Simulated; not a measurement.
Sb started on a Ga site and Sb started on a Ga site, 5.12 Å apart on the ideal sites in spinel MgGa2O4, 56 atoms, charge 0

Level of theory: DFT, PBEsol, PAW, plane waves.

Command:

```sh
dft run in.yaml --threads 7 --pin off --max-ram 13300MiB --runs-dir r --events-out ev --progress --plain
```

The input less its lattice and atoms:

```yaml
crystal:
  symmetry: { detect: false }
kpoints:
  mp_grid: { grid: [1, 1, 1], shift: [0.25, 0.25, 0.25] }
hamiltonian:
  xc: pbesol
scf:
  occupations: { method: fermi_dirac, width: 0.01 }
relax:
  f_tol: 0.03
  max_steps: 80
  escape_saddle: false
  adjacent_minimum: "off"
output:
  forces: true
  eigenvalues: true
  populations: true
```

Start:

```xyz
56
Lattice="8.3600 0.0000 0.0000 0.0000 8.3600 0.0000 0.0000 0.0000 8.3600" Properties=species:S:1:pos:R:3 pbc="T T T"
Mg    7.3278    3.1394    3.1609
Mg    3.1311    7.3219    3.1160
Mg    3.1553    3.1523    7.3111
Mg    1.0291    1.0128    1.0076
Mg    7.3136    7.3599    7.3353
Mg    5.2396    5.1932    1.0375
Mg    5.2484    1.0519    5.2417
Mg    1.0186    5.2148    5.2506
Ga    4.1879    8.3494    8.3453
Ga    6.3003    0.0063    2.0962
Ga    0.0117    4.1631    0.0347
Ga    2.0881    6.2763    0.0089
Ga    8.3339    0.0121    4.1788
Ga    2.0829    2.1027    4.1892
Ga    2.0813    4.1852    2.0751
Ga    4.1866    2.1220    2.0786
Ga    6.2697    6.2995    4.1771
Ga    2.1236    0.0107    6.2747
Ga    6.2843    4.1800    6.2647
Ga    0.0468    6.2526    2.0747
Ga    0.0101    2.0817    6.2728
Ga    4.1930    6.2696    6.2759
O     4.2689    0.0967    2.0032
O     6.2018    1.9988    1.9926
O     4.2621    1.9739    0.1360
O     6.1801    0.1231    0.0928
O     0.0836    4.2779    1.9945
O     2.0220    6.1811    2.0084
O     0.0789    6.1954    0.0910
O     2.0103    4.2680    0.0748
O     0.0903    0.1288    6.1745
O     2.0090    1.9531    6.1619
O     0.1076    1.9838    4.2620
O     2.0016    0.0958    4.3085
O     2.1725    2.2001    2.1897
O     4.0658    4.0840    2.1964
O     4.0942    2.2020    4.0829
O     2.1954    4.0813    4.0744
O     4.2691    4.2461    6.1981
O     6.1948    6.1704    6.1744
O     4.3096    6.1687    4.2754
O     6.1783    4.3027    4.2995
O     6.3640    6.3451    2.1585
O     8.2544    8.2497    2.1716
O     8.2695    6.3844    4.0688
O     6.3215    8.2609    4.1003
O     6.3624    2.1873    6.3988
O     8.2455    4.0694    6.3906
O     8.2765    2.1362    8.3064
O     6.3905    4.0680    8.2691
O     2.2214    6.3308    6.3668
O     4.0978    8.2522    6.3364
O     4.1012    6.3974    8.2498
O     2.1858    8.2813    8.2766
Sb    6.2470    2.0583    0.0016
Sb    4.1722    4.2149    4.2084
```

Steps:

```json
{"step": "start", "energy less the first (eV)": "0.000", "largest force component (eV/Å)": "3.647"}
{"step": "1", "energy less the first (eV)": "-3.918", "largest force component (eV/Å)": "2.123"}
{"step": "2", "energy less the first (eV)": "-5.511", "largest force component (eV/Å)": "0.391"}
{"step": "3", "energy less the first (eV)": "-5.602", "largest force component (eV/Å)": "0.157"}
{"step": "4", "energy less the first (eV)": "-5.621", "largest force component (eV/Å)": "0.045"}
{"step": "5", "energy less the first (eV)": "-5.628", "largest force component (eV/Å)": "0.044"}
{"step": "6", "energy less the first (eV)": "-5.631", "largest force component (eV/Å)": "0.008"}
```

A structure on the way, about -5.51 eV from the start:

```xyz
56
Lattice="8.3600 0.0000 0.0000 0.0000 8.3600 0.0000 0.0000 0.0000 8.3600" Properties=species:S:1:pos:R:3 pbc="T T T"
Mg    7.3639    3.1324    3.1612
Mg    3.1046    7.3143    3.1572
Mg    3.1038    3.1467    7.3403
Mg    1.0460    1.0075    1.0080
Mg    7.3474    7.3226    7.3556
Mg    5.2403    5.2627    1.0278
Mg    5.2323    1.0032    5.2070
Mg    1.0405    5.2614    5.2089
Ga    4.1186    8.2899    0.0450
Ga    6.2518    8.3076    2.1532
Ga    0.0579    4.2363    8.3363
Ga    2.0891    6.2698    8.3596
Ga    0.0056    8.3599    4.1895
Ga    2.0320    2.0281    4.1481
Ga    2.0368    4.1384    2.0341
Ga    4.0803    1.9943    2.0914
Ga    6.3343    6.3377    4.2152
Ga    2.1022    0.0041    6.2684
Ga    6.3841    4.2838    6.2655
Ga    0.0162    6.2747    2.0908
Ga    0.0644    2.1120    6.2239
Ga    4.2179    6.3281    6.3351
O     4.2368    0.0151    2.0015
O     6.0896    1.9215    2.2234
O     4.0261    1.8633    0.1448
O     6.1173    8.2665    0.1762
O     0.0666    4.2787    1.9443
O     2.0016    6.1563    2.0080
O     0.1437    6.2180    0.1016
O     1.9902    4.3139    0.0692
O     0.0950    0.1110    6.1999
O     2.0277    1.9911    6.1327
O     0.0961    1.9518    4.2594
O     1.9521    0.0463    4.2907
O     2.1058    2.1401    2.1773
O     4.0148    3.9868    1.9271
O     3.9620    1.9133    4.0363
O     1.9495    4.0205    4.0026
O     4.3734    4.3428    6.4264
O     6.2265    6.2534    6.1881
O     4.3451    6.3985    4.3685
O     6.4486    4.4026    4.3290
O     6.3712    6.3435    2.2311
O     8.2539    8.2693    2.1747
O     8.3166    6.4128    4.0773
O     6.4130    8.2678    4.1180
O     6.4422    2.2791    6.1341
O     8.3521    4.1184    6.3640
O     0.1329    2.2481    8.1873
O     6.4988    4.3560    8.2087
O     2.2095    6.3589    6.3565
O     4.0940    8.2907    6.4262
O     4.0514    6.3643    8.2989
O     2.1461    8.2159    8.2608
Sb    6.2487    2.0863    8.3597
Sb    4.1798    4.1869    4.1961
```

End:

```
Mg Ga O Sb
1.0
     8.35997    0.00000    0.00000
     0.00000    8.35997    0.00000
     0.00000    0.00000    8.35997
Mg Ga O Sb
8 14 32 2
Direct
  0.88253 0.37466 0.37763
  0.37124 0.87507 0.37877
  0.36860 0.37545 0.87770
  0.12553 0.12077 0.12198
  0.87987 0.87502 0.87876
  0.62513 0.63191 0.12311
  0.62590 0.11799 0.62309
  0.12549 0.62938 0.62205
  0.49154 0.99313 0.00369
  0.74685 0.99449 0.25620
  0.00742 0.50902 0.99715
  0.25090 0.74967 0.00042
  0.00023 0.00038 0.50034
  0.24371 0.24103 0.49723
  0.24506 0.49634 0.24448
  0.48599 0.23549 0.25039
  0.75956 0.75688 0.50354
  0.24907 0.99853 0.75043
  0.76507 0.51453 0.75040
  0.00200 0.75145 0.25036
  0.00599 0.25375 0.74445
  0.50427 0.75544 0.75643
  0.50866 0.00018 0.23815
  0.72841 0.23250 0.26649
  0.47342 0.22301 0.01829
  0.73465 0.99591 0.01766
  0.00936 0.51132 0.23427
  0.24070 0.73556 0.24144
  0.01799 0.74543 0.01369
  0.23832 0.51479 0.00947
  0.01024 0.01447 0.74151
  0.24151 0.23863 0.73459
  0.01262 0.23519 0.50942
  0.23301 0.00442 0.51390
  0.25078 0.25823 0.26248
  0.48301 0.47796 0.23374
  0.47345 0.22237 0.48242
  0.24637 0.48430 0.48305
  0.52270 0.51757 0.76733
  0.74240 0.74969 0.73832
  0.51628 0.75406 0.51776
  0.77801 0.52710 0.51825
  0.76196 0.75896 0.26621
  0.98613 0.99029 0.25922
  0.99615 0.76761 0.48693
  0.76537 0.98796 0.49124
  0.76814 0.27222 0.73395
  0.00032 0.49198 0.76265
  0.00439 0.26594 0.98313
  0.77752 0.52684 0.98264
  0.26505 0.75985 0.75936
  0.48929 0.99116 0.76654
  0.48574 0.76222 0.99141
  0.25509 0.98258 0.98705
  0.74398 0.25648 0.00028
  0.50696 0.49358 0.50046
```

Self-consistency was reached.

Time: 45 s of wall time on 7 threads of a Neoverse-V2 processor, on a host shared with other runs; peak host memory 1.5 GiB.

(1) How much energy did the relaxation gain, and which atom moved most?

The one k point has no symmetry partners, which can distort the end along one axis.

## Answers

(1) 5.63 eV in 6 steps, from a start with small random displacements; atom 37 (O) moved 0.37 Å, the median atom 0.08 Å (drift of the whole cell removed).
